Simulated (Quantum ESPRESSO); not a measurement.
# NaTaO2 (R-3m) in Quantum ESPRESSO: further runs, part 2 of 2

Quantum ESPRESSO 7.5. The steps go on from the part before.

**3. Phonons, LDA**

File pw.in:

```
&CONTROL
  calculation = 'scf'
  prefix = 'pwscf'
  outdir = './tmp'
  pseudo_dir = './pseudo'
  tprnfor = .true.
  tstress = .true.
  disk_io = 'low'
/
&SYSTEM
  ibrav = 0
  celldm(1) = 8
  nat = 4
  ntyp = 3
  ecutwfc = 56
  ecutrho = 448
  nbnd = 25
  occupations = 'smearing'
  smearing = 'fd'
  degauss = 0.00367493
/
&ELECTRONS
  conv_thr = 8d-10
  electron_maxstep = 120
  mixing_beta = 0.5
/
ATOMIC_SPECIES
Na    22.9898 na_lda_v1.5.uspp.F.UPF
Ta   180.9479 ta_lda_v1.uspp.F.UPF
O     15.9990 o_lda_v1.2.uspp.F.UPF
CELL_PARAMETERS alat
  0.3678313044091   0.2123675021988   1.3353680023260
 -0.3678313044091   0.2123675021988   1.3353680023260
  0.0000000000000  -0.4247350067598   1.3353680023260
ATOMIC_POSITIONS crystal
Na     0.5000000000    0.5000000000    0.5000000000
Ta     0.0000000000    0.0000000000    0.0000000000
O      0.2667000000    0.2667000000    0.2667000000
O      0.7333000000    0.7333000000    0.7333000000
K_POINTS automatic
6 6 6 0 0 0
```

File scf2.in:

```
&CONTROL
  calculation = 'scf'
  prefix = 'pwscf'
  outdir = './tmp'
  pseudo_dir = './pseudo'
  tprnfor = .true.
  tstress = .true.
  disk_io = 'low'
/
&SYSTEM
  ibrav = 0
  celldm(1) = 8
  nat = 4
  ntyp = 3
  ecutwfc = 56
  ecutrho = 448
  nbnd = 25
  occupations = 'smearing'
  smearing = 'fd'
  degauss = 0.00367493
/
&ELECTRONS
  conv_thr = 1d-13
  electron_maxstep = 120
  mixing_beta = 0.5
  startingpot = 'file'
  startingwfc = 'file'
/
ATOMIC_SPECIES
Na    22.9898 na_lda_v1.5.uspp.F.UPF
Ta   180.9479 ta_lda_v1.uspp.F.UPF
O     15.9990 o_lda_v1.2.uspp.F.UPF
CELL_PARAMETERS alat
  0.3678313044091   0.2123675021988   1.3353680023260
 -0.3678313044091   0.2123675021988   1.3353680023260
  0.0000000000000  -0.4247350067598   1.3353680023260
ATOMIC_POSITIONS crystal
Na     0.5000000000    0.5000000000    0.5000000000
Ta     0.0000000000    0.0000000000    0.0000000000
O      0.2667000000    0.2667000000    0.2667000000
O      0.7333000000    0.7333000000    0.7333000000
K_POINTS automatic
6 6 6 0 0 0
```

File ph.in:

```
phonons of NaTaO2
&INPUTPH
  prefix = 'pwscf'
  outdir = './tmp'
  tr2_ph = 1d-18
  fildyn = 'dyn'
  niter_ph = 90
  alpha_mix(1) = 0.4
/
0.0000000000 0.0000000000 0.0000000000
```

File dynmat.in:

```
&INPUT
  fildyn = 'dyn'
  asr = 'crystal'
  filout = 'dynmat.disp'
  fileig = 'dynmat.eig'
/
```

Potentials or basis: GBRV 1.5 LDA.

Launch:

```console
$ OMP_NUM_THREADS=1 mpirun -n 4 pw.x -nk 4 -in pw.in > pw.out
$ OMP_NUM_THREADS=1 mpirun -n 4 pw.x -nk 4 -in scf2.in > scf2.out
$ OMP_NUM_THREADS=1 mpirun -n 4 ph.x -nk 4 -in ph.in > ph.out
$ OMP_NUM_THREADS=1 mpirun -n 1 dynmat.x -in dynmat.in > dynmat.out
```

pw.out:

```text
This program is part of the open-source Quantum ESPRESSO suite
     for quantum simulation of materials; please cite
[... 6 lines left out ...]
     using ibrav=0 with symmetry is DISCOURAGED, use correct ibrav instead

     K-points division:     npool     =       4
     Subspace diagonalization in iterative solution of the eigenvalue problem:
     a serial algorithm will be used

     G-vector sticks info
     --------------------
     sticks:   dense  smooth     PW     G-vecs:    dense   smooth      PW
     Sum        2259    1137    363                51281    18093    3311

     Using Slab Decomposition

     bravais-lattice index     =            0
     lattice parameter (alat)  =       8.0000  a.u.
     unit-cell volume          =     320.4490 (a.u.)^3
     number of atoms/cell      =            4
     number of atomic types    =            3
     number of electrons       =        34.00
[... 436 lines left out ...]
    -8.1923  -6.8529   4.6286   5.5042   5.5042   6.5279   8.0640   8.0640
    13.1423  13.1423  13.6203  14.7944  15.3140  17.5738  17.5738  18.7166
    26.0549

     the Fermi energy is    13.1794 ev

!    total energy              =    -301.91549699 Ry
     estimated scf accuracy    <          4.1E-10 Ry
     smearing contrib. (-TS)   =      -0.00095578 Ry
     internal energy E=F+TS    =    -301.91454121 Ry

     The total energy is F=E-TS. E is the sum of the following terms:
     one-electron contribution =    -106.52128196 Ry
     hartree contribution      =      69.81412158 Ry
     xc contribution           =     -70.56546555 Ry
     ewald contribution        =    -194.64191527 Ry

     convergence has been achieved in  10 iterations

     negative rho (up, down):  9.735E-02 0.000E+00

     Forces acting on atoms (cartesian axes, Ry/au):

     atom    1 type  1   force =     0.00000000    0.00000000    0.00000000
     atom    2 type  2   force =     0.00000000    0.00000000    0.00000000
     atom    3 type  3   force =     0.00000000   -0.00000000   -0.06041925
     atom    4 type  3   force =    -0.00000000    0.00000000    0.06041925

     Total force =     0.085446     Total SCF correction =     0.000012

     Computing stress (Cartesian axis) and pressure

     negative rho (up, down):  9.735E-02 0.000E+00
          total   stress  (Ry/bohr**3)                   (kbar)     P=      -63.01
  -0.00072876   0.00000000  -0.00000000         -107.20        0.00       -0.00
   0.00000000  -0.00072876  -0.00000000            0.00     -107.20       -0.00
  -0.00000000  -0.00000000   0.00017244           -0.00       -0.00       25.37

=------------------------------------------------------------------------------=
   JOB DONE.
=------------------------------------------------------------------------------=
```

ph.out:

```text
This program is part of the open-source Quantum ESPRESSO suite
     for quantum simulation of materials; please cite
         "P. Giannozzi et al., J. Phys.:Condens. Matter 21 395502 (2009);
         "P. Giannozzi et al., J. Phys.:Condens. Matter 29 465901 (2017);
         "P. Giannozzi et al., J. Chem. Phys. 152 154105 (2020);
     in publications or presentations arising from this work. More details at

     K-points division:     npool     =       4
[... 331 lines left out ...]
     freq (  12-  12) =        485.8  [cm-1]   --> A_1g L_1        R

     INITIALIZATION:

     DYNAMICAL MATRIX:

      Additional routines

=------------------------------------------------------------------------------=
   JOB DONE.
=------------------------------------------------------------------------------=
```

It took 16 min on 4 MPI ranks of Arm Neoverse V2, shared host; peak memory 1.2 GiB.

Results:

- Free energy: -4107.7696 eV
- Pressure: -6.3 GPa
- Largest force: 1.554 eV/Å
- Band gap on the k mesh: none (metal or under the smearing width)
- Highest phonon frequency at Γ: 486 cm⁻¹

Forces on the atoms (eV/Å):
```
Na   0.000  0.000  0.000
Ta   0.000  0.000  0.000
O    0.000  0.000 -1.554
O    0.000  0.000  1.554
```

Levels at points of the mesh, in eV from the Fermi level:
```csv
k point,band 15,band 16,band 17,band 18,band 19,band 20
"(0.00, 0.00, 0.00)",-5.07,-5.07,-0.51,-0.06,-0.06,0.79
"(0.00, 0.00, -0.50)",-5.96,-5.66,-1.27,1.76,2.49,3.88
"(0.00, -0.50, -0.50)",-5.80,-5.67,-1.59,1.85,2.49,3.44
"(-0.50, -0.50, -0.50)",-5.12,-5.12,-0.04,-0.04,0.44,1.62
```

Phonon frequencies in cm⁻¹ (negative: imaginary):
| q point | frequencies |
| --- | --- |
| (0.000, 0.000, 0.000) | -8 -8 -8 124 124 200 342 343 343 370 370 486 |

Optical modes at Γ, degenerate ones joined:
| cm⁻¹ | components | symmetry | active in |
| --- | --- | --- | --- |
| 124 | 2 | Eu | IR |
| 200 | 1 | A2u | IR |
| 342 | 1 | A2u | IR |
| 343 | 2 | Eg | Raman |
| 370 | 2 | Eu | IR |
| 486 | 1 | A1g | Raman |

Caveat: the k mesh is coarse (spacing up to 0.39 Å⁻¹), so the values aren't converged; the atoms weren't relaxed first, which shifts the frequencies; the cell is more than 3 GPa from zero pressure, which shifts response properties; forces of over 1 eV/Å show positions far from the minimum, so gaps and moduli don't describe the material at rest. Spin-orbit coupling is left out, which matters for the levels of Ta.
